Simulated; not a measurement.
# GeS: how the settings move a single-point run, part 2 of 2

Question: which choices in the input matter for GeS? The cell is built on a prototype (rocksalt) and needn't be the phase found in nature.

Reference level DFT, HSE06, plane waves, PAW. Earlier steps stand in the parts before.

### Step 6. Variant: exchange pbe, correlation pbe, coeff 0.4, omega 0.1

The input, input.yaml:

```yaml
crystal:
  lattice:
    - [0.0, 2.696718612, 2.696718612]
    - [2.696718612, 0.0, 2.696718612]
    - [2.696718612, 2.696718612, 0.0]
  atoms:
    - { symbol: Ge, position: [0.0, 0.0, 0.0] }
    - { symbol: S, position: [0.5, 0.5, 0.5] }
kpoints:
  mp_grid: { grid: [4, 4, 4] }
hamiltonian:
  xc: { exchange: pbe, correlation: pbe, exx: { coeff: 0.4, omega: 0.1 } }
scf:
  occupations: { method: fixed }
  n_extra_bands: 4
output:
  forces: true
  stress: true
  eigenvalues: true
```

The run is started by

```console
> dft run input.yaml --threads 4 --pin off --max-ram 3686MiB --backend cpu --events-out ev --progress --plain --runs-dir out
```

What it wrote (excerpt; [...] marks lines left out):

```text
Warning: output.stress: scf.convergence.dr2_threshold = 1e-7 eV (the SCF's general default) is looser than the 2e-10 eV advised for a printed stress (1e-10 eV for each atom of the cell: 2). What an SCF threshold leaves in a stress goes as its square root, and in the free energy as the [...]
Warning: output.stress: scf.exx.energy_threshold = 1e-6 eV is looser than the 2e-8 eV advised for a stress under a hybrid functional (1e-8 eV for each atom of the cell: 2). Every SCF of the exchange loop can meet its threshold on dr2 while the loop round them stops early: no threshold on [...]
Warning: RAYON_NUM_THREADS=4 ignored (pool sized by the plan → 4); use --threads N
scf.n_extra_bands = 4 over 10 filled bands (N_el = 20.0): the run solves 14 bands
[...]
Pseudopotentials: kind: paw
Pseudopotential: Ge, paw, valence charge 14, recommended cutoff 420 eV (normal), Ge.paw
Pseudopotential: S, paw, valence charge 6, recommended cutoff 420 eV (normal), S.paw
Functional definition: unnamed
[...]
davidson cushion auto → on  (no smearing: the cushion is to keep the highest requested band from converging to the state above it; pin scf.eigensolver.cushion to override)
[...]
Frozen-core exchange: fock
[...]
SCF iter   3: F=-5199.377025 eV  HF=-5199.377025 eV  |F-HF|=3.71e-10  |Δ(HF+E_count)|=   2.75e-9  Δρ=2.94e-6  dr2=3.53e-9  ethr=8.01e-11  ⟨swp⟩=2.0  Hψ=256  notcnv=0
[...]
hybrid outer 2: dexx = +1.579e-7 eV, tail = 1.01e-8 eV, Δε = 1.27e-3 eV (about 1.05e-4 eV left of the loop's levels)
hybrid SCF converged: 2 outer / 9 inner (+0 warm-up), last move |dexx| = 1.58e-7 eV, tail = 1.01e-8 eV
Stability not checked: this state was not tested for a lower state beside it, because the functional holds exact exchange (a hybrid, or Hartree-Fock), whose exchange loop this test does not read (fock_operator; see scf.lower_state_search)
Free energy (F): -5199.377025 eV
Frozen-core exchange: fock
[...]
E sigma→0 (E₀):  -5199.377025 eV
Fermi energy:    8.913359 eV
[...]
--- Forces (eV/Å), atoms counted from 1 ---
  atom   1  Ge     0.00000000    -0.00000000     0.00000000
  atom   2  S      0.00000000    -0.00000000    -0.00000000
[...]
--- Stress (GPa, compression-positive) ---
       -0.106244       0.000000       0.000000
        0.000000      -0.106244       0.000000
       -0.000000       0.000000      -0.106244
  P = ⅓ Tr σ = -0.1062 GPa (-1.062 kbar)
--- Band table (eV; the first three rows and the last of 8) ---
  k-point 0: bands = ["-22.3271", "-22.3271", "-22.3098", "-22.3098", "-22.3098", "-9.6909", "2.7005", "4.9465", "4.9465", "4.9465", "14.8789", "14.8789", "14.8789", "15.9445"]
[...]
```

It took 13 s on 4 threads of Arm Neoverse N1, shared host; peak memory 0.55 GiB.

After a change of functional the difference of the totals has no physical meaning; the pressure goes from -1.9 to -0.1 GPa and the gap on the mesh goes from 0.11 to 0.72 eV. At this fixed cell a higher pressure means that this functional prefers a larger volume than the reference. Cost: 28 SCF cycles against 14, 13 s against 6.7 s.

### Step 7. Changing settings: exchange pbe, correlation pbe, coeff 0.1, omega 0.3

The input, input.yaml:

```yaml
crystal:
  lattice:
    - [0.0, 2.696718612, 2.696718612]
    - [2.696718612, 0.0, 2.696718612]
    - [2.696718612, 2.696718612, 0.0]
  atoms:
    - { symbol: Ge, position: [0.0, 0.0, 0.0] }
    - { symbol: S, position: [0.5, 0.5, 0.5] }
kpoints:
  mp_grid: { grid: [4, 4, 4] }
hamiltonian:
  xc: { exchange: pbe, correlation: pbe, exx: { coeff: 0.1, omega: 0.3 } }
scf:
  occupations: { method: fixed }
  n_extra_bands: 4
output:
  forces: true
  stress: true
  eigenvalues: true
```

The run is started by

```console
> dft run input.yaml --threads 4 --pin off --max-ram 3686MiB --backend cpu --events-out ev --progress --plain --runs-dir out
```

What it wrote (excerpt; [...] marks lines left out):

```text
Warning: output.stress: scf.convergence.dr2_threshold = 1e-7 eV (the SCF's general default) is looser than the 2e-10 eV advised for a printed stress (1e-10 eV for each atom of the cell: 2). What an SCF threshold leaves in a stress goes as its square root, and in the free energy as the [...]
Warning: output.stress: scf.exx.energy_threshold = 1e-6 eV is looser than the 2e-8 eV advised for a stress under a hybrid functional (1e-8 eV for each atom of the cell: 2). Every SCF of the exchange loop can meet its threshold on dr2 while the loop round them stops early: no threshold on [...]
Warning: RAYON_NUM_THREADS=4 ignored (pool sized by the plan → 4); use --threads N
scf.n_extra_bands = 4 over 10 filled bands (N_el = 20.0): the run solves 14 bands
[...]
[... 4 set-up lines as earlier in the session ...]
[...]
davidson cushion auto → on  (no smearing: the cushion is to keep the highest requested band from converging to the state above it; pin scf.eigensolver.cushion to override)
[...]
Frozen-core exchange: fock
[...]
SCF iter   2: F=-5197.910206 eV  HF=-5197.910206 eV  |F-HF|=5.37e-9  |Δ(HF+E_count)|=  3.00e-10  Δρ=2.53e-6  dr2=2.83e-9  ethr=5.14e-10  ⟨swp⟩=4.0  Hψ=390  notcnv=0
[...]
hybrid outer 2: dexx = +6.314e-9 eV, tail = 1.73e-8 eV, Δε = 3.41e-4 eV (about 5.75e-5 eV left of the loop's levels)
hybrid SCF converged: 2 outer / 7 inner (+4 warm-up), last move |dexx| = 6.31e-9 eV, tail = 1.73e-8 eV
Stability not checked: this state was not tested for a lower state beside it, because the functional holds exact exchange (a hybrid, or Hartree-Fock), whose exchange loop this test does not read (fock_operator; see scf.lower_state_search)
Free energy (F): -5197.910206 eV
Frozen-core exchange: fock
[...]
E sigma→0 (E₀):  -5197.910206 eV
Fermi energy:    9.089023 eV
[...]
--- Forces (eV/Å), atoms counted from 1 ---
  atom   1  Ge     0.00000000    -0.00000000    -0.00000000
  atom   2  S      0.00000000    -0.00000000    -0.00000000
[...]
--- Stress (GPa, compression-positive) ---
       -0.788643       0.000000      -0.000000
        0.000000      -0.788643      -0.000000
       -0.000000      -0.000000      -0.788643
  P = ⅓ Tr σ = -0.7886 GPa (-7.886 kbar)
--- Band table (eV; the first three rows and the last of 8) ---
  k-point 0: bands = ["-17.6471", "-17.6471", "-17.6418", "-17.6418", "-17.6418", "-6.9704", "3.6968", "5.9873", "5.9873", "5.9873", "13.7194", "13.7194", "13.7194", "15.0620"]
[...]
```

Run time: 6.3 s. Hardware: 4 threads of Arm Neoverse N1, shared host; peak memory 0.54 GiB.

Total energies don't compare across a change of functional; the pressure goes from -1.9 to -0.8 GPa and the gap on the mesh goes from 0.11 to 0.17 eV. At this fixed cell a higher pressure means that this functional prefers a larger volume than the reference.

### Step 8. Changing settings: occupations.method methfessel_paxton, occupations.width 0.05

The input, input.yaml:

```yaml
crystal:
  lattice:
    - [0.0, 2.696718612, 2.696718612]
    - [2.696718612, 0.0, 2.696718612]
    - [2.696718612, 2.696718612, 0.0]
  atoms:
    - { symbol: Ge, position: [0.0, 0.0, 0.0] }
    - { symbol: S, position: [0.5, 0.5, 0.5] }
kpoints:
  mp_grid: { grid: [4, 4, 4] }
hamiltonian:
  xc: hse06
scf:
  occupations: { method: methfessel_paxton, width: 0.05 }
  n_extra_bands: 4
output:
  forces: true
  stress: true
  eigenvalues: true
```

The run is started by

```console
> dft run input.yaml --threads 4 --pin off --max-ram 3686MiB --backend cpu --events-out ev --progress --plain --runs-dir out
```

What it wrote (excerpt; [...] marks lines left out):

```text
Warning: output.stress: scf.convergence.dr2_threshold = 1e-7 eV (the SCF's general default) is looser than the 2e-10 eV advised for a printed stress (1e-10 eV for each atom of the cell: 2). What an SCF threshold leaves in a stress goes as its square root, and in the free energy as the [...]
Warning: output.stress: scf.exx.energy_threshold = 1e-6 eV is looser than the 2e-8 eV advised for a stress under a hybrid functional (1e-8 eV for each atom of the cell: 2). Every SCF of the exchange loop can meet its threshold on dr2 while the loop round them stops early: no threshold on [...]
Warning: RAYON_NUM_THREADS=4 ignored (pool sized by the plan → 4); use --threads N
scf.n_extra_bands = 4 over 10 filled bands (N_el = 20.0): the run solves 14 bands
[...]
[... 4 set-up lines as earlier in the session ...]
[...]
Crystal: 2 atoms, lattice volume = 39.223 Å³
Basis set: ecut = 420 eV, 749 PW (Γ), exchange–correlation on 54×54×54 points (8 copies of the dense FFT grid, shifted against one another)
[...]
hybrid SCF converged: 2 outer / 10 inner (+4 warm-up), last move |dexx| = 3.39e-7 eV, tail = 1.74e-8 eV
Stability not checked: this state was not tested for a lower state beside it, because the functional holds exact exchange (a hybrid, or Hartree-Fock), whose exchange loop this test does not read (fock_operator; see scf.lower_state_search)
Free energy (F): -5198.604043 eV
Frozen-core exchange: fock
[...]
E sigma→0 (E₀):  -5198.604239 eV
Entropy (-TS):   0.000783 eV (0.391 meV/atom)
Fermi energy:    9.203664 eV
Step filling:    the computed levels leave a gap of 0.1185 eV = 2.4 smearing widths at the electron count; against every level under it full and every level over it empty, smearing changes F+E_penalty+E_count by +0.261 meV and its σ→0 estimate by +0.066 meV
[...]
--- Forces (eV/Å), atoms counted from 1 ---
  atom   1  Ge     0.00000000    -0.00000000     0.00000000
  atom   2  S      0.00000000     0.00000000     0.00000000
[...]
--- Stress (GPa, compression-positive) ---
       -1.998812       0.000000      -0.000000
        0.000000      -1.998812       0.000000
        0.000000      -0.000000      -1.998812
  P = ⅓ Tr σ = -1.9988 GPa (-19.988 kbar)
--- Band table (eV; the first three rows and the last of 8) ---
  k-point 0: bands = ["-19.8867", "-19.8867", "-19.8751", "-19.8751", "-19.8751", "-8.2260", "3.3010", "5.5668", "5.5668", "5.5668", "14.1529", "14.1529", "14.1529", "15.3805"]
[...]
```

It took 6.9 s on 4 threads of Arm Neoverse N1, shared host; peak memory 0.55 GiB.

Changing the smearing hardly moves the energy: 0.0 meV/atom.

### Step 9. Side by side

The summary covers parts 1 to 2.

```csv
run,ending,energy change,pressure (GPa),gap (eV),force (eV/Å),cycles,time
reference,converged,0,-1.9,0.11,0.00,14,6.7 s
"1: mp_grid.grid [6, 6, 6], xc pbe, accuracy low",converged,not comparable,1.2,0.21,0.00,6,0.71 s
"2: exchange pbe, correlation pbe, coeff 0.05, omega 0.5",converged,not comparable,-0.4,0.20,0.00,11,6.4 s
"3: exchange pbe, correlation pbe, coeff 0.2, omega 0.5",converged,not comparable,-1.1,0.18,0.00,13,6.6 s
"4: exchange pbe, correlation pbe, coeff 0.4, omega 0.1",converged,not comparable,-0.1,0.72,0.00,28,13 s
"5: exchange pbe, correlation pbe, coeff 0.1, omega 0.3",converged,not comparable,-0.8,0.17,0.00,11,6.3 s
"6: occupations.method methfessel_paxton, occupations.width 0.05",converged,0.0 meV/atom (σ→0),-2.0,0.12,0.00,14,6.9 s
```

Residual by cycle in the longest SCF loop of each run; runs are numbered as in the table. The quantity is the density residual dr2, in eV.

```csv
cycle,reference,run 1,run 2,run 3,run 4,run 5,run 6
1,0.0147,0.00114,5.5e-4,0.00773,3.5e-6,0.00253,0.0146
2,0.00208,1.9e-4,1.0e-4,0.00142,9.4e-7,2.5e-4,0.00207
3,6.6e-4,2.0e-5,7.2e-6,2.1e-4,7.1e-7,5.8e-5,6.4e-4
4,4.1e-5,7.5e-7,2.4e-6,1.0e-4,6.7e-8,6.4e-6,4.0e-5
5,1.8e-5,3.2e-6,9.7e-9,1.5e-5,3.8e-9,1.8e-7,1.5e-5
6,2.3e-6,6.2e-9,-,6.3e-7,3.9e-9,-,2.3e-6
7,-,-,-,-,1.6e-10,-,-
```

What this shows: «occupations.method methfessel_paxton, occupations.width 0.05» leaves the energy as it was. Of the variants the dearest is «exchange pbe, correlation pbe, coeff 0.4, omega 0.1» (13 s), the cheapest «mp_grid.grid [6, 6, 6], xc pbe, accuracy low» (0.71 s), on a shared host.
